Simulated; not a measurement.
A sheet of CaBrCl under strain

A free-standing layer, 3 atoms in a cell of 4.139 × 4.139 Å at 120° (1T type), 3.00 Å between its outer nuclei, built from a prototype, its stability not tested in these runs. The program: PBE+D3(BJ), PAW, 420 eV, 6×6×1 mesh. It is strained by x per cent equally along both axes, atoms relaxed; y is the tensile stress along x per length. The small cell can't ripple, as a free sheet would under compression.

```tsv
x (%)	y (N/m)
-4.0	-1.41
-2.0	-0.64
0.0	-0.01
2.0	0.55
4.0	?
7.0	1.62
```

Fit y = c1 x + c2 x² to the other rows, give the stiffness, and predict the missing row.

Least squares on the rows shown. y = 0.3065 x − 0.01080 x². The stiffness C11 + C12 is 100 c1 = 31 N/m, and the parabola would peak at x = 14 %, far outside the rows, so that is no strength. At x = 4.0 the fit asked for gives 1.05 N/m. The run gave 1.03 N/m, so the fit is 0.02 N/m too high, within twice the rms miss on the fitted rows (0.01 N/m).

Wall-clock times with 3 atoms in the input, where recorded: PBE+D3(BJ) cell relaxation, 16 s; PBE+D3(BJ) relaxation (5 runs), 34 to 41 s each. They ran on one thread (processor not recorded). This isn't a like-for-like benchmark. The program was a development build.
